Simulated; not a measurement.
**Competing defect configurations in fluorite PbF2, charge 0**

Calculated with an electronic-structure code (density functional theory, PAW, plane waves); no spin–orbit coupling unless a column names it. Supercell F64Pb30Cd2, charge 0, a = 11.797 Å, b = 11.797 Å, c = 11.797 Å, α = 90.00°, β = 90.00°, γ = 90.00°, the single k point (¼, ¼, ¼) without its symmetry partners. All starts hold the same atoms, so total energies compare directly. Each was relaxed with PBEsol in a fixed cell; other functionals are single points on PBEsol atoms.

Starts (places in fractions of the cell):
- start 1: Cd started on a Pb site and Cd started on a Pb site, 5.90 Å apart on the ideal sites at (0.500, 0.500, 0.500; 0.000, 0.500, 0.500)
- start 2: Cd started on a Pb site and Cd started on a Pb site, 4.17 Å apart on the ideal sites at (0.500, 0.500, 0.500; 0.250, 0.250, 0.500)

Q: Which start is likely to end lowest, and by about how much?

A: PBEsol: start 1, by 0.02 eV over the next; r²SCAN: start 1, by 0.03 eV over the next; HSE06: start 1, by 0.01 eV over the next.

```tsv
start	PBEsol energy above the lowest (eV)	r²SCAN energy above the lowest (eV)	HSE06 energy above the lowest (eV)	moment (μB; PBEsol, HSE06)	nearest atoms at the end (Å)
start 1	0.00	0.00	0.00	0 (no spin)	F 2.41, F 2.41, F 2.41, F 2.41
start 2	0.02	0.03	0.01	0 (no spin)	F 2.33, F 2.33, F 2.35, F 2.39
```

The functionals agree on the lowest. The two lowest structures lie within 0.01 eV by HSE06, inside the errors of such a cell. In start 1 the two lie half a cell apart, so each meets a partner on both sides.

Nearest atoms count from the first placed atom, else from the first vacant site. Each end is a point of small forces, not tested as a minimum, and a lower structure may exist that no start reached.

Wall time of the runs with 96 atoms in the input: r2SCAN single point (2 runs), 9.1 to 11 s each; PBEsol relaxation (2 runs), 10 to 12 s each; HSE06 single point (2 runs), 73 to 92 s each. They ran on one NVIDIA GB300 GPU, with 8 threads of Arm Neoverse V2. Launch command: `dft run in.yaml --threads 8 --pin off --max-ram 118750MiB --runs-dir r --events-out ev --progress --plain --backend cuda --devices 0,`. Each time covers all that its run computed. The hosts were shared, and the program was a development build.
